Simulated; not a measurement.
All numbers below come from DFT PBE, scalar-relativistic, plane waves, PAW. Settings: cutoff 420 eV, Γ-centred meshes spaced at most about 0.3 Å⁻¹ (2π included), Gaussian smearing. No spin polarisation.

Temperature and zero-point effects are left out.

Two forms of Cd2HgS3 were relaxed alike.

A.

```xyz
6
Lattice="4.2083 0.0000 0.0000 -2.1042 3.6445 0.0000 0.0000 0.0000 10.2899" Properties=species:S:1:pos:R:3 pbc="T T T"
Cd    0.0000    0.0000    0.0167
Cd    2.1042    1.2148    3.4271
Hg    0.0000    2.4297    6.8520
S     0.0000    0.0000    7.7383
S     0.0000    2.4297    4.2619
S     2.1042    1.2148    0.8562
```

B.

```xyz
12
Lattice="4.2125 0.0000 0.0000 -2.1063 3.6482 0.0000 0.0000 0.0000 20.5663" Properties=species:S:1:pos:R:3 pbc="T T T"
Cd    2.1063    1.2161    3.4346
Cd    2.1063    1.2161   17.1226
Cd    0.0000    2.4321    6.8395
Cd    0.0000    2.4321   13.7177
Hg    2.1063    1.2161   10.2952
Hg    0.0000    2.4321    0.0121
S     2.1063    1.2161    6.0095
S     2.1063    1.2161   12.8914
S     2.1063    1.2161   19.6989
S     0.0000    2.4321    2.6083
S     0.0000    2.4321    9.4158
S     0.0000    2.4321   16.2926
```

Question: Which form is favoured at zero pressure, and by what margin per atom?

Answer: They are level within the accuracy (under 1 meV/atom apart). A has Cd and Hg ordered on zinc blende sites, space group P3m1 (No. 156), 26.3 Å³/atom and a gap of 0.36 eV on its mesh; B has Cd and Hg ordered on wurtzite sites, space group P6_3mc (No. 186), 26.3 Å³/atom and a gap of 0.42 eV. In A, Cd on its first site is surrounded by 4 S at 2.57 Å; Hg is surrounded by 4 S at 2.59 Å; S on its first site is surrounded by 1 Cd at 2.57 Å and 3 Hg at 2.59 Å; 3 more sites not described. In B, Cd on its first site is surrounded by 4 S at 2.57 Å; Hg is surrounded by 4 S at 2.59–2.60 Å; around S on its first site lie 4 Cd at 2.57 Å; 3 more sites not described. Both come from invented guesses. Shaken at random and relaxed again, A came back.

Spin–orbit coupling, which can matter for Hg, is left out. Kohn–Sham gaps at this level usually fall short of measured ones. The missing spin–orbit coupling can work the other way here. Cells without such a test can be saddle points.
